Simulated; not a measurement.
Input, command and steps of a relaxation.

```yaml
crystal:
  lattice:
    - [4.29813701, -2.48153055, -4.58467947]
    - [4.29813701, -2.48153055, 4.58467947]
    - [-1.43271232, -7.44459165, 0.0]
  atoms:
    - { symbol: Li, position: [0.6446057898, 0.8943581277, 0.6004569399] }
    - { symbol: Li, position: [0.740888604, 0.9891277287, 0.199076092] }
    - { symbol: Li, position: [0.8581708528, 0.6096810055, 0.3976110639] }
    - { symbol: Li, position: [0.9558124531, 0.7083877806, 0.0002044109] }
    - { symbol: Li, position: [0.7609059114, 0.5046050564, 0.8012566774] }
    - { symbol: Si, position: [0.1385910429, 0.3884422664, 0.6061960287] }
    - { symbol: Si, position: [0.0384036359, 0.2938608766, 0.9982007153] }
    - { symbol: Si, position: [0.842774225, 0.0856910821, 0.7979712288] }
    - { symbol: Si, position: [0.0597814626, 0.8079647892, 0.6038592345] }
    - { symbol: Si, position: [0.4572061329, 0.2076885116, 0.0013680891] }
    - { symbol: Ti, position: [0.4436398758, 0.6961823519, 0.401136428] }
    - { symbol: Ti, position: [0.5587893102, 0.3091795079, 0.5985157911] }
    - { symbol: Ti, position: [0.1543216308, 0.902850251, 0.2015814616] }
    - { symbol: Ti, position: [0.6602696574, 0.4043397761, 0.2042989356] }
    - { symbol: Ti, position: [0.2606386389, 0.0066727509, 0.8001342188] }
    - { symbol: Cu, position: [0.9369102853, 0.1939636881, 0.3977548593] }
    - { symbol: Cu, position: [0.2456661282, 0.4896582915, 0.2037596197] }
    - { symbol: Cu, position: [0.541095044, 0.7933426556, 0.9989305006] }
    - { symbol: Cu, position: [0.3429681243, 0.5926068963, 0.7973878212] }
    - { symbol: Cu, position: [0.3564396212, 0.1056995544, 0.4009483648] }
  symmetry: { detect: false }
basis:
  ecutwfc: 420
kpoints:
  mp_grid: { grid: [2, 2, 2], shift: [0.5, 0.5, 0.5] }
hamiltonian:
  xc: pbe
scf:
  occupations: { method: gaussian, width: 0.1 }
  lower_state_search: "off"
output:
  forces: true
  stress: true
  eigenvalues: true
relax:
  adjacent_minimum: "off"
  f_tol: 0.04
  max_steps: 50
  cell: { stress_tol: 0.3 }
```

```bash
dft run input.yaml --threads 4 --pin off --max-ram 9216MiB --backend cpu --events-out ev --progress --plain --runs-dir out
```

Method: DFT PBE, scalar-relativistic, plane waves, PAW.

Of 17 frames 10 are shown, positions in Å and forces in eV/Å; the SCF threshold varies from step to step. Steps run on the plane waves of an earlier cell, with a Pulay correction in the pressure. The basis is chosen afresh for the last frame, the zero of the energies, and at times for earlier ones too; energy and pressure can step there, also at an unchanged geometry. Where two frames share a geometry here, they differ by under 2 meV/atom and 0.3 GPa.

```xyz
20
Lattice="4.2981 -2.4815 -4.5847 4.2981 -2.4815 4.5847 -1.4327 -7.4446 0.0000" Properties=species:S:1:pos:R:3:forces:R:3 pbc="T T T" step=1 free_energy_over_end_meV_per_atom=192.97 pressure_GPa=-9.65
Li    5.7544   -8.2891    1.1450    0.2485   -0.1194   -0.4380
Li    7.1506   -5.7751    1.1381    0.1965    0.2780    0.2941
Li    5.7394   -6.6026   -1.1392    0.0027   -0.5512   -0.7494
Li    7.1527   -4.1313   -1.1344   -0.0579    0.5100   -0.0683
Li    4.2914   -9.1054   -1.1751    0.0682   -0.0637    0.1178
Si    1.3968   -5.8207    1.1455    0.7240    0.0910   -0.7391
Si   -0.0020   -8.2557    1.1712   -0.5389   -0.5543   -0.3892
Si    2.8474   -8.2446   -3.4710    0.2309    0.4537   -0.1896
Si    2.8645   -6.6488    3.4302    0.7504    0.3015   -0.2184
Si    2.8558   -1.6601   -1.1440   -0.5189    0.2157    0.1931
Ti    4.3244   -5.8148    1.1578   -1.3037    0.3566    0.3868
Ti    2.8731   -6.6096   -1.1444   -0.7902    0.2842    0.3988
Ti    4.2551   -4.1241    3.4318    1.0433   -0.8112   -0.1608
Ti    4.2831   -4.1628   -1.1734   -0.1687    0.2164    0.0540
Ti    0.0026   -6.6200   -1.1644    0.1247   -0.2405    1.2605
Cu    4.2908   -5.7674   -3.4062    0.1801   -0.2132   -0.1674
Cu    2.8686   -3.3416    1.1186    0.0076    0.1496   -0.0118
Cu    4.3044  -10.7481    1.1565   -0.1733   -0.2217    0.1701
Cu    2.8788   -8.2579    1.1445   -0.1479   -0.0561   -0.0164
Cu    1.4119   -4.1317   -1.1496    0.1225   -0.0255    0.2730
20
Lattice="4.1935 -2.2978 -4.4303 4.0811 -2.3674 4.3626 -1.3809 -7.0009 0.0741" Properties=species:S:1:pos:R:3:forces:R:3 pbc="T T T" step=3 free_energy_over_end_meV_per_atom=64.46 pressure_GPa=0.99
Li    5.5662   -7.7697    0.9156    0.0071   -0.0784    0.1057
Li    6.8340   -5.3336    1.0575    0.0681    0.0510   -0.0273
Li    5.5959   -6.3995   -1.3693   -0.0923    0.1972    0.1657
Li    6.8908   -3.6749   -1.1397    0.0254   -0.0679    0.0193
Li    4.1628   -8.5298   -1.0856   -0.0394    0.0007   -0.0696
Si    1.4580   -5.4492    1.0347    0.1477    0.2109   -0.1438
Si   -0.1650   -7.9210    1.2298   -0.0932   -0.2152   -0.0301
Si    2.8217   -7.6258   -3.2874    0.0581    0.0407   -0.0444
Si    2.8350   -6.2641    3.2856   -0.0430   -0.0048    0.0447
Si    2.7039   -1.5249   -1.0535    0.0255   -0.1285    0.0840
Ti    4.0259   -5.4674    1.1173    0.1301   -0.0264   -0.0726
Ti    2.6616   -6.1966   -1.0653    0.0174   -0.1083   -0.1269
Ti    4.1575   -3.9968    3.2611   -0.1210    0.1850   -0.0659
Ti    4.1441   -3.8655   -1.1092    0.0118   -0.0667    0.1650
Ti   -0.0179   -6.2660   -0.8788   -0.0754   -0.0419   -0.0421
Cu    4.1843   -5.4853   -3.3075   -0.0498   -0.1317   -0.0835
Cu    2.7248   -3.0650    1.1098   -0.1667    0.1777    0.0510
Cu    4.1220  -10.1220    1.1771    0.0956    0.1059   -0.0122
Cu    2.7087   -7.8562    1.1483   -0.0394   -0.1405   -0.0083
Cu    1.4357   -3.8807   -1.0348    0.1333    0.0410    0.0912
20
Lattice="4.3562 -2.3124 -4.5054 4.0989 -2.3671 4.2938 -1.3827 -6.9734 0.0846" Properties=species:S:1:pos:R:3:forces:R:3 pbc="T T T" step=5 free_energy_over_end_meV_per_atom=52.51 pressure_GPa=0.04
Li    5.6901   -7.8140    0.8013   -0.0062   -0.0217   -0.0423
Li    7.0229   -5.2819    0.9351    0.0468   -0.0207    0.0190
Li    5.6690   -6.3035   -1.4061   -0.0590   -0.0416   -0.0401
Li    7.0571   -3.6860   -1.2446   -0.0156   -0.0042   -0.0184
Li    4.2906   -8.5357   -1.2807    0.0786   -0.0058   -0.0507
Si    1.6541   -5.2393    0.9174    0.2429   -0.1164    0.1140
Si   -0.2667   -8.0650    1.2336    0.0993    0.1452   -0.0014
Si    3.0344   -7.6038   -3.3733   -0.0999   -0.0024    0.0711
Si    2.8395   -6.2449    3.1943   -0.0615   -0.0303   -0.0458
Si    2.7161   -1.5863   -1.0227   -0.0666    0.1708    0.0433
Ti    4.1953   -5.5161    1.0271    0.0908   -0.2074    0.2746
Ti    2.7192   -6.2563   -1.1447    0.0005   -0.1112    0.0304
Ti    4.1498   -3.9569    3.1050   -0.1043   -0.1043   -0.3106
Ti    4.2460   -3.8775   -1.0860   -0.1636    0.1294    0.0684
Ti    0.0102   -6.2552   -0.8358   -0.0317    0.0923    0.0930
Cu    4.2977   -5.5337   -3.4426   -0.0415    0.0613   -0.0073
Cu    2.6804   -3.0156    1.1193    0.0390   -0.0045    0.0462
Cu    4.3068  -10.0573    1.1327    0.1265   -0.0182    0.0390
Cu    2.7556   -7.9036    1.0995    0.0452    0.0316    0.0351
Cu    1.5680   -3.8290   -1.0554   -0.1199    0.0580   -0.3173
20
Lattice="4.4913 -2.3313 -4.5236 4.1308 -2.4244 4.2360 -1.3422 -6.9693 0.1319" Properties=species:S:1:pos:R:3:forces:R:3 pbc="T T T" step=6 free_energy_over_end_meV_per_atom=45.88 pressure_GPa=-0.32
Li    5.8441   -7.9179    0.7403    0.0312   -0.0030   -0.0449
Li    7.2126   -5.3269    0.8774    0.0246   -0.0212   -0.0060
Li    5.7399   -6.2977   -1.4046    0.0438   -0.0772   -0.2427
Li    7.1860   -3.7539   -1.3007   -0.0446   -0.0156   -0.0131
Li    4.4750   -8.5854   -1.3754    0.0991   -0.0252   -0.0075
Si    1.8799   -5.1704    0.8872    0.1778   -0.5109    0.1689
Si   -0.2788   -8.1375    1.2802    0.1938    0.2863    0.0412
Si    3.2008   -7.6116   -3.3582   -0.3778    0.0209    0.0658
Si    2.8691   -6.3054    3.1534    0.1153    0.0560   -0.1721
Si    2.7076   -1.5896   -0.9812   -0.0702    0.1921    0.0575
Ti    4.3896   -5.6626    1.0093   -0.1617   -0.0148    0.1803
Ti    2.8075   -6.3325   -1.1466    0.0289   -0.0590    0.1107
Ti    4.1626   -3.9965    2.9613   -0.0139   -0.3728   -0.1365
Ti    4.2959   -3.8742   -1.0199   -0.1237    0.0869    0.1494
Ti    0.0593   -6.2378   -0.7389    0.1101    0.2353    0.0549
Cu    4.4125   -5.5599   -3.4955   -0.0483    0.0521   -0.0268
Cu    2.6695   -3.0235    1.1273    0.0691    0.4252   -0.0639
Cu    4.5484  -10.0918    1.1648    0.0848   -0.1088    0.0369
Cu    2.8752   -7.9942    1.1205    0.0851   -0.0415    0.0447
Cu    1.6541   -3.8110   -1.1139   -0.2237   -0.1046   -0.1969
20
Lattice="4.7392 -2.4595 -4.4171 4.3066 -2.6391 4.1087 -1.1283 -6.9908 0.2134" Properties=species:S:1:pos:R:3:forces:R:3 pbc="T T T" step=8 free_energy_over_end_meV_per_atom=23.79 pressure_GPa=0.30
Li    6.3389   -8.2448    0.6642   -0.0520    0.0382    0.0298
Li    7.6700   -5.6752    0.8689   -0.0460   -0.0268   -0.0274
Li    6.0334   -6.4216   -1.5034    0.0148   -0.0084   -0.1576
Li    7.4315   -4.0383   -1.3009    0.0012   -0.0005    0.0838
Li    5.0672   -8.7626   -1.5058    0.0014    0.1880    0.0202
Si    2.5027   -5.3119    0.9353   -0.4130    0.4936    0.1947
Si   -0.1164   -8.1508    1.3752    0.0891   -0.1381   -0.1726
Si    3.3684   -7.7195   -3.2338    0.2189   -0.0111   -0.3714
Si    3.1972   -6.5933    3.0078    0.2116   -0.1886   -0.1539
Si    2.6778   -1.6054   -0.7991    0.0937    0.0309    0.0697
Ti    4.8739   -6.0784    0.9982   -0.0520    0.0547   -0.6462
Ti    3.1286   -6.5855   -1.0498   -0.0382    0.1094    0.0431
Ti    4.3562   -4.2658    2.6975    0.1269    0.1747    0.0974
Ti    4.3957   -3.9150   -0.7072    0.1979   -0.1080    0.3063
Ti    0.3375   -6.1781   -0.4939    0.1348   -0.0521    0.0249
Cu    4.6076   -5.6458   -3.4714   -0.1211    0.0655    0.1709
Cu    2.6567   -2.9425    1.1414   -0.2791   -0.2819   -0.0386
Cu    5.2981  -10.4408    1.3062   -0.3829    0.0024   -0.0352
Cu    3.4852   -8.3998    1.1756    0.0663   -0.3155   -0.1334
Cu    1.7754   -3.9464   -1.1079    0.2280   -0.0266    0.6951
20
Lattice="4.7930 -2.5658 -4.3448 4.4243 -2.6389 4.0387 -1.0867 -7.0285 0.1169" Properties=species:S:1:pos:R:3:forces:R:3 pbc="T T T" step=10 free_energy_over_end_meV_per_atom=8.67 pressure_GPa=0.44
Li    6.3416   -8.3894    0.5438    0.0505    0.0057   -0.0200
Li    7.8853   -5.7752    0.8991   -0.0533    0.0619   -0.0649
Li    6.0518   -6.4998   -1.6353   -0.0623    0.0960   -0.0109
Li    7.5785   -4.1648   -1.2868   -0.0144    0.0168    0.0079
Li    5.1676   -8.8250   -1.6737   -0.0638    0.0300    0.0094
Si    2.5618   -5.3595    0.9626   -0.0037    0.0242    0.0259
Si    0.0160   -8.2770    1.2581   -0.1394    0.0711    0.0178
Si    3.4401   -7.7797   -3.3395    0.0317    0.1462   -0.1328
Si    3.5341   -6.7106    2.8717    0.1316    0.0661    0.1043
Si    2.8168   -1.6043   -0.7338   -0.1669   -0.0638   -0.0505
Ti    4.9859   -6.1213    0.8548    0.3708   -0.2637    0.1075
Ti    3.1809   -6.5683   -1.1246   -0.0364   -0.0816    0.2327
Ti    4.5145   -4.2767    2.6622    0.0954    0.0250   -0.1663
Ti    4.5311   -3.9802   -0.6296   -0.0879   -0.0510    0.0442
Ti    0.4705   -6.2646   -0.5296   -0.1091   -0.0546    0.0321
Cu    4.4184   -5.5753   -3.3439    0.0122   -0.0178   -0.1218
Cu    2.7208   -3.0249    1.1285    0.1089    0.0592    0.0441
Cu    5.4706  -10.6109    1.1995   -0.0929   -0.0159    0.0412
Cu    3.7173   -8.6272    0.9872    0.0272    0.0180    0.0312
Cu    1.8110   -3.9249   -1.0152    0.0009   -0.0712   -0.1308
20
Lattice="4.8173 -2.6229 -4.3459 4.4069 -2.7080 4.0072 -1.0505 -7.1531 0.1332" Properties=species:S:1:pos:R:3:forces:R:3 pbc="T T T" step=12 free_energy_over_end_meV_per_atom=2.20 pressure_GPa=0.06
Li    6.2717   -8.5787    0.5869   -0.0105   -0.0105   -0.0222
Li    7.9781   -5.7539    0.8144    0.0244    0.1562   -0.0232
Li    5.9510   -6.5711   -1.7539    0.0470   -0.0617   -0.1380
Li    7.6473   -4.2119   -1.3718   -0.0575    0.0039    0.0671
Li    5.0956   -8.9972   -1.6692    0.0135   -0.0356    0.0000
Si    2.6396   -5.4885    0.9950    0.0054   -0.0666    0.0219
Si    0.0427   -8.4723    1.2893   -0.1351   -0.0193   -0.0587
Si    3.5116   -7.7968   -3.3632   -0.0015    0.0620    0.0734
Si    3.7818   -6.8529    2.9014   -0.0281    0.0664    0.0396
Si    2.7494   -1.7370   -0.7680    0.0661   -0.0150   -0.1320
Ti    5.1196   -6.2434    0.8265    0.0468   -0.0090    0.1527
Ti    3.1938   -6.8130   -1.0416    0.0071    0.1885   -0.1306
Ti    4.5092   -4.3866    2.6256    0.0022    0.0409    0.0486
Ti    4.5312   -4.1300   -0.6212   -0.0840   -0.0551   -0.0243
Ti    0.4845   -6.4722   -0.4658   -0.0211   -0.0335    0.0340
Cu    4.2452   -5.5080   -3.2997   -0.0033   -0.1304    0.0382
Cu    2.7571   -3.1183    1.1076    0.0289    0.0694    0.0698
Cu    5.4948  -10.8071    1.1813    0.0458   -0.0806   -0.0029
Cu    3.7371   -8.7899    0.9721    0.0252   -0.0316    0.0366
Cu    1.9050   -4.1396   -1.0529    0.0284   -0.0380   -0.0499
20
Lattice="4.8306 -2.6359 -4.3479 4.4074 -2.7250 3.9994 -1.0369 -7.1705 0.1384" Properties=species:S:1:pos:R:3:forces:R:3 pbc="T T T" step=13 free_energy_over_end_meV_per_atom=0.63 pressure_GPa=-0.05
Li    6.2692   -8.6170    0.5792   -0.0012    0.0012   -0.0230
Li    8.0226   -5.7190    0.7881    0.0191   -0.0133    0.0116
Li    5.9636   -6.6336   -1.8152   -0.0560   -0.0262    0.0102
Li    7.6320   -4.2174   -1.3632   -0.0182   -0.0270   -0.0127
Li    5.0946   -9.0586   -1.6648   -0.0258    0.0285    0.0042
Si    2.6474   -5.5207    1.0077    0.0629   -0.0199    0.0550
Si    0.0501   -8.5111    1.2790   -0.0597   -0.0722   -0.0058
Si    3.5404   -7.8003   -3.3534    0.0060    0.0147    0.0379
Si    3.8177   -6.8698    2.9203   -0.0230    0.0221   -0.0051
Si    2.7743   -1.7510   -0.7964    0.0327   -0.0673    0.0031
Ti    5.1419   -6.2602    0.8399    0.1159   -0.0036    0.0325
Ti    3.2047   -6.8067   -1.0452    0.0150    0.0002   -0.0596
Ti    4.5212   -4.3998    2.6313   -0.0422    0.0064   -0.0316
Ti    4.5329   -4.1760   -0.6302   -0.0203    0.0181   -0.0282
Ti    0.4902   -6.5042   -0.4478   -0.0548    0.0496    0.0260
Cu    4.2300   -5.5181   -3.2825    0.0197    0.0233    0.0115
Cu    2.7831   -3.1290    1.1077    0.0273    0.0981   -0.0002
Cu    5.5096  -10.8556    1.1685    0.0215   -0.0022    0.0066
Cu    3.7633   -8.8149    0.9753   -0.0221   -0.0146    0.0230
Cu    1.9323   -4.1796   -1.0515    0.0031   -0.0159   -0.0552
20
Lattice="4.8515 -2.6342 -4.3345 4.4141 -2.7416 3.9826 -1.0301 -7.1733 0.1556" Properties=species:S:1:pos:R:3:forces:R:3 pbc="T T T" step=15 free_energy_over_end_meV_per_atom=-0.03 pressure_GPa=0.03
Li    6.2619   -8.6400    0.5723   -0.0091    0.0244   -0.0025
Li    8.0896   -5.7050    0.7878   -0.0015   -0.0014    0.0040
Li    5.9408   -6.6665   -1.8503    0.0060    0.0046   -0.0122
Li    7.6344   -4.2316   -1.3534    0.0017    0.0031   -0.0054
Li    5.0803   -9.0718   -1.6489   -0.0116   -0.0039    0.0150
Si    2.6915   -5.5358    1.0266   -0.0072    0.0106    0.0029
Si    0.0512   -8.5435    1.2943    0.0016   -0.0071   -0.0308
Si    3.5695   -7.7799   -3.3345    0.0255    0.0128   -0.0099
Si    3.8656   -6.8744    2.9127   -0.0197   -0.0354    0.0396
Si    2.7895   -1.7880   -0.8062   -0.0008    0.0283   -0.0117
Ti    5.2113   -6.2347    0.8455    0.0307   -0.0271   -0.0362
Ti    3.2199   -6.8236   -1.0266    0.0186   -0.0047   -0.0279
Ti    4.5285   -4.3920    2.6223   -0.0059    0.0160    0.0223
Ti    4.5484   -4.1796   -0.6251    0.0253   -0.0057   -0.0024
Ti    0.4979   -6.5052   -0.4130   -0.0106   -0.0076    0.0422
Cu    4.2022   -5.4892   -3.2541   -0.0075    0.0130    0.0037
Cu    2.7919   -3.1310    1.1071   -0.0142    0.0005   -0.0009
Cu    5.5429  -10.8712    1.1861   -0.0019    0.0037   -0.0211
Cu    3.7754   -8.8173    1.0125   -0.0103   -0.0234    0.0114
Cu    1.9711   -4.2389   -1.0699   -0.0090   -0.0007    0.0199
20
Lattice="4.8505 -2.6279 -4.3377 4.4025 -2.7461 3.9817 -1.0340 -7.1808 0.1659" Properties=species:S:1:pos:R:3:forces:R:3 pbc="T T T" step=17 free_energy_over_end_meV_per_atom=0.00 pressure_GPa=0.08
Li    6.2368   -8.6421    0.5786    0.0010   -0.0188    0.0015
Li    8.0859   -5.6914    0.7846   -0.0067    0.0030    0.0044
Li    5.9295   -6.6714   -1.8670   -0.0054   -0.0036    0.0058
Li    7.6345   -4.2218   -1.3650   -0.0061   -0.0072   -0.0060
Li    5.0546   -9.0803   -1.6348   -0.0027   -0.0067    0.0165
Si    2.6865   -5.5434    1.0295    0.0112    0.0034    0.0072
Si    0.0436   -8.5590    1.2989   -0.0069    0.0160    0.0164
Si    3.5716   -7.7690   -3.3307   -0.0065   -0.0073    0.0086
Si    3.8588   -6.8863    2.9204    0.0044    0.0124   -0.0181
Si    2.7871   -1.7785   -0.8083    0.0194   -0.0306   -0.0161
Ti    5.2083   -6.2443    0.8438    0.0167    0.0227    0.0070
Ti    3.2200   -6.8290   -1.0230   -0.0263    0.0028    0.0020
Ti    4.5183   -4.3986    2.6215   -0.0019    0.0176    0.0015
Ti    4.5459   -4.1888   -0.6251    0.0065    0.0050   -0.0163
Ti    0.4956   -6.5122   -0.3837    0.0001    0.0089   -0.0331
Cu    4.1816   -5.4715   -3.2478    0.0042   -0.0099   -0.0106
Cu    2.7836   -3.1369    1.1006    0.0037    0.0065    0.0041
Cu    5.5295  -10.8791    1.1846    0.0018    0.0019    0.0265
Cu    3.7590   -8.8324    1.0365    0.0083    0.0037   -0.0011
Cu    1.9698   -4.2406   -1.0660   -0.0149   -0.0200   -0.0003
```

Time: 3.3 min on 4 threads of Intel(R) Xeon(R) Platinum 8259CL CPU @ 2.50GHz (Skylake/Cascade Lake), on a shared host, peak memory 1.1 GiB.

The k mesh is coarse.